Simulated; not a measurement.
PdSb (zincblende structure)

Level of theory: DFT, PBEsol, scalar-relativistic, no spin polarisation; plane waves to 420 eV with PAW datasets, 10×10×10 k-mesh, Gaussian smearing of 0.05 eV. The datasets are the program's generated set soft_2.

```
Pd Sb
1.0
     0.00000    2.95795    2.95795
     2.95795    0.00000    2.95795
     2.95795    2.95795    0.00000
Pd Sb
1 1
Direct
  0.00000 0.00000 0.00000
  0.25000 0.25000 0.25000
```

This is a trial structure; measured cells of the compound in the Crystallography Open Database are in space group P63/mmc.

The cell above was scaled in volume, its shape and atoms being fixed by the lattice's symmetry. Energies are counted from the cell above.

Cell and atoms are those of this level's equilibrium.

```json
{"V (Å³/atom)": "24.85", "ΔE (meV/atom)": "?", "P (GPa)": "?"}
{"V (Å³/atom)": "25.36", "ΔE (meV/atom)": "2.9", "P (GPa)": "1.8"}
{"V (Å³/atom)": "25.88", "ΔE (meV/atom)": "0.0", "P (GPa)": "0.0"}
{"V (Å³/atom)": "26.40", "ΔE (meV/atom)": "2.5", "P (GPa)": "-1.6"}
{"V (Å³/atom)": "26.92", "ΔE (meV/atom)": "9.9", "P (GPa)": "-3.0"}
```

Q: Fill in the withheld row.

A: ΔE (meV/atom): 12.0, P (GPa): 3.8.

Q: What do the points give for the equilibrium volume, the bulk modulus and its pressure derivative (third-order Birch–Murnaghan)?

A: V0 = 25.89 Å³/atom, B0 = 84 GPa, B0′ = 4.9.

B0·V0 = 84.3 GPa × 25.89 Å³ = 13.62 eV/atom sets the scale: near the minimum ΔE ≈ ½ B0 V0 x², with x = V/V0 − 1, and a pressure of 0.8 GPa squeezes the volume by about 1 %. At the ends of the curve: x = −4.0 % predicts 11.1 meV/atom and the run gives 12.0; x = +4.0 % predicts 10.7 meV/atom and the run gives 9.9. The lopsidedness is anharmonic: atoms resist being pushed together more than being pulled apart.

No spin–orbit coupling, a notable omission for heavy elements. The cell is a metal with an odd number of electrons, and spin polarisation wasn't tried.

Time and hardware: 5 of the runs behind this (PBEsol single point; inputs of 2 atoms) took 1.9 to 11 s of wall time each (median 2.1 s), on 4 threads (processor not recorded). Launch command: `dft run input.yaml --threads 4 --pin off --max-ram 4096MiB --backend cpu --events-out ev --progress --plain --runs-dir out`. The program was a development build.
